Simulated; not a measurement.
MoF: competing structures

Theory: DFT PBE, scalar-relativistic, plane waves, PAW. All cells share a 420 eV cutoff and Γ-centred k meshes spaced at most about 0.3 Å⁻¹ (about 0.25 or finer for metals, 2π included). Spin is collinear in cells that carry moments; the others ran without spin or lost their moments.

The zero of energy is the elements' standard structures at the same level (F₂ as a molecule); no fitted shifts are applied.

All energies are static (0 K, no zero-point motion). Only the structures computed here compete, so a lower one can exist. In P-6m2, P4/mmm an odd number of electrons in the primitive cell allows no gap without spin; a larger cell or a magnetic state could open one. Another magnetic order may lie lower.

Invented guesses were relaxed alike, and ends that match in structure, energy and magnetic state were merged. ΔE counts from the first row. Coordination counts F atoms around Mo (those within 1.25 times the shortest such distance or 1.15 times the sum of covalent radii, 1.27 where that leaves under three; a plus sign parts nearer from farther groups; the shortest distance is added where it exceeds 1.18 times the sum of covalent radii). The ends were matched against large subsets of the Crystallography Open Database and the Materials Project, so a missing match doesn't prove that a structure is unreported.

```
#                         reached from               type and space group  atoms  Å³/atom       coordination  ΔE (meV/atom)  gap on mesh (eV)           moments  in databases
1  close-packed anion layers stacked A                    P-6m2 (No. 187)      2     12.4    Mo 6 from 2.5 Å              0              0.00              none      no match
2                     InPb type (R-3m)                     R-3m (No. 166)      2     12.6    Mo 6 from 2.5 Å             44              0.00              none      no match
3                    LiIn type (Fd-3m)                    Fd-3m (No. 227)      4     12.7  Mo 4+6 from 2.5 Å            376              0.00              none      no match
4                          random cell                   P4/mmm (No. 123)      2     13.0    Mo 8 from 2.6 Å            657              0.00              none      no match
5                     SiC type (F-43m)       zinc blende, F-43m (No. 216)      2     14.6               Mo 4            673              0.00  parallel, 0.6 μB      no match
6                    LuRh type (Pm-3m)  caesium chloride, Pm-3m (No. 221)      2     12.9    Mo 8 from 2.6 Å            831              0.00  parallel, 0.4 μB      no match
7                    AgBr type (Fm-3m)         rock salt, Fm-3m (No. 225)      2     13.9               Mo 6            959              0.00  parallel, 1.6 μB      no match
```

The lowest: Space group P-6m2 (No. 187), hexagonal, a = 2.665 Å, c = 4.038 Å. Around Mo lie 6 F at 2.54 Å and 6 Mo at 2.66 Å; F is surrounded by 6 Mo at 2.54 Å and 6 F at 2.66 Å. Its energy over the elements is −0.38 eV/atom. Whether it is stable depends on the other phases of the system, which aren't compared here. An observed structure of this formula, if there is one, may be missing.

```yaml
crystal:
  lattice:
    - [2.66482, 0.00000, 0.00000]
    - [-1.33241, 2.30780, 0.00000]
    - [0.00000, 0.00000, 4.03813]
  atoms:
    - { symbol: Mo, position: [0.66667, 0.33333, 0.50000] }
    - { symbol: F, position: [0.00000, 0.00000, 0.00000] }
```

The second: Space group R-3m (No. 166), trigonal, a = 2.674 Å, c = 12.173 Å. Mo is surrounded by 6 F at 2.55 Å and 6 Mo at 2.67 Å; around F lie 6 Mo at 2.55 Å and 6 F at 2.67 Å. Counting F atoms around Mo, the first and the second both have Mo 6 from 2.5 Å. Cells relaxed within their symmetry can be saddle points. Some structure types and database cells were kept out of the candidates from the start, so a known form may be missing.
